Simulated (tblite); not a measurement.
## MgTe: one setting at a time in tblite

Simulated with tblite 0.8.0. This is a test of settings. The cell was built from a prototype and was relaxed with r2SCAN in plane waves (unnamed code). Not every such cell is a known phase. All runs are without spin polarisation.

The symmetry is Fm-3m (No. 225, cubic); conventional cell a = 5.951 Å, 26.34 Å³ an atom. Around Mg lie 6 Te at 2.98 Å; around Te lie 6 Mg at 2.98 Å.

The base run uses GFN2-xTB on a cluster of 64 atoms.

```python
import json
from ase import Atoms
from ase.build import make_supercell
from ase.units import Bohr, GPa, Hartree
from tblite.interface import Calculator

atoms = Atoms(['Mg', 'Te'],
              cell=[[0.0, 2.97540428, 2.97540428], [2.97540428, 0.0, 2.97540428], [2.97540428, 2.97540428, 0.0]],
              scaled_positions=[[0.0, 0.0, 0.0], [0.5, 0.5, 0.5]],
              pbc=True)
cluster = make_supercell(atoms, [[-2, 2, 2], [2, -2, 2], [2, 2, -2]])
calc = Calculator('GFN2-xTB', cluster.numbers, cluster.positions / Bohr, lattice=cluster.cell[:] / Bohr, periodic=cluster.pbc)
calc.set('temperature', 0.02 / Hartree)
calc.set('max-iter', 150)
res = calc.singlepoint()
levels = res.get('orbital-energies') * Hartree
nv = round(res.get('orbital-occupations').sum() / 2)
cells = len(cluster) // len(atoms)
out = {'energy_per_cell': res.get('energy') * Hartree / cells, 'homo': levels[nv - 1], 'lumo': levels[nv],
       'stress': (-res.get('virial') * Hartree / cluster.get_volume() / GPa).tolist(), 'charges': res.get('charges')[:len(atoms)].tolist(), 'electrons': 2 * nv / cells}
json.dump(out, open('results.json', 'w'))
for key, value in out.items():
    print(key, value)
```

Command: `python run.py`. It took 6.1 s on 1 thread of Arm Neoverse V2 (shared host), peak memory 0.14 GiB.

It converged with a gap of 0.49 eV and a pressure of 4.14 GPa (positive in compression). xTB was fitted to molecules, so gaps, charges and pressures of solids can be far off.

Each further run moved one setting: temperature (electronic temperature in eV); accuracy (scale of the thresholds); mixer-damping (damping of the charge mixer); charge (charge of the whole cluster); cluster (size of the cluster in conventional cells). Changes are from the base run, which isn't itself converged in every setting; energies of another Hamiltonian, functional, basis or charge aren't compared, and those at a high electronic temperature are mostly its entropy term.

```csv
setting,how it ended,gap change (eV),energy change (meV/atom),pressure change (GPa),time (s)
temperature = 0.3,converged,0.00,-59.6,0.91,6.2
accuracy = 10.0,converged,0.00,0.0,0.00,5.7
mixer-damping = 0.7,converged,0.00,0.0,0.00,7.3
charge = 2.0 (poor on purpose),converged,–,–,–,7.8
cluster = 1x1x1 (poor on purpose),converged,0.36,1629.6,12.71,1.1
```

accuracy = 10.0 changes nothing that matters here. mixer-damping = 0.7 changes nothing that matters here.

Spin-orbit coupling is left out, which matters wherever the heavy atoms make up the band edges.
